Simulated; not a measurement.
Method: DFT PBE, scalar-relativistic, plane waves, PAW. Settings: cutoff 420 eV, Γ-centred meshes spaced at most about 0.3 Å⁻¹, and about 0.25 Å⁻¹ or finer for metals (2π included), Gaussian smearing. Spin is collinear in cells that carry moments; the others ran without spin or lost their moments.

Temperature and zero-point effects are left out.

Two relaxed structures of Al₂OsN₃:

A. (no moments)

```
Al Os N
1.0
     2.78291    1.60671    2.52406
    -2.78291    1.60671    2.52406
     0.00000   -3.21343    2.52406
Al Os N
2 1 3
Direct
  0.82783 0.82783 0.82783
  0.17217 0.17217 0.17217
  0.50000 0.50000 0.50000
  0.50000 0.00000 0.50000
  0.50000 0.50000 0.00000
  0.00000 0.50000 0.50000
```

B. (parallel moments up to 2.3 μB)

```
Al Os N
1.0
     4.87114    0.00000    0.00000
     0.00000    4.87114    0.00000
     0.00000    0.00000    4.99750
Al Os N
2 1 3
Direct
  0.50000 0.00000 0.00000
  0.00000 0.50000 0.00000
  0.00000 0.00000 0.00000
  0.00000 0.00000 0.61382
  0.00000 0.00000 0.38618
  0.50000 0.50000 0.50000
```

Task: Which form is favoured at zero pressure, and by what margin per atom?

Result: A is lower, by 0.65 eV/atom. A has space group R-3m (No. 166), 11.3 Å³/atom and no gap on its mesh; B has space group P4/mmm (No. 123), 19.8 Å³/atom and no gap. Counting N atoms around Al and Os (those within 1.25 times the shortest such distance or 1.15 times the sum of covalent radii, 1.27 where that leaves under three; a plus sign parts nearer from farther groups; the shortest distance is added where it exceeds 1.18 times the sum of covalent radii), A has Al 3, Os 6 and B has Al 4+4 from 3.1 Å, Os 2. B holds N–N pairs as short as in free N₂ molecules (shortest 1.14 Å); in A the shortest N–N distance is 2.78 Å. Their magnetic states differ too. The denser one is the lower, and pressure would at first widen the difference. Even the lower one lies +0.33 eV/atom against the reference forms of the elements (uncorrected), so neither is stable at this level. Both come from invented guesses.

These runs have no spin–orbit coupling, which can matter for Os. The magnetic state reached may not be the lowest. Cells relaxed within their symmetry can be saddle points. Some structure types and database cells were kept out of the candidates from the start, so a known form may be missing.
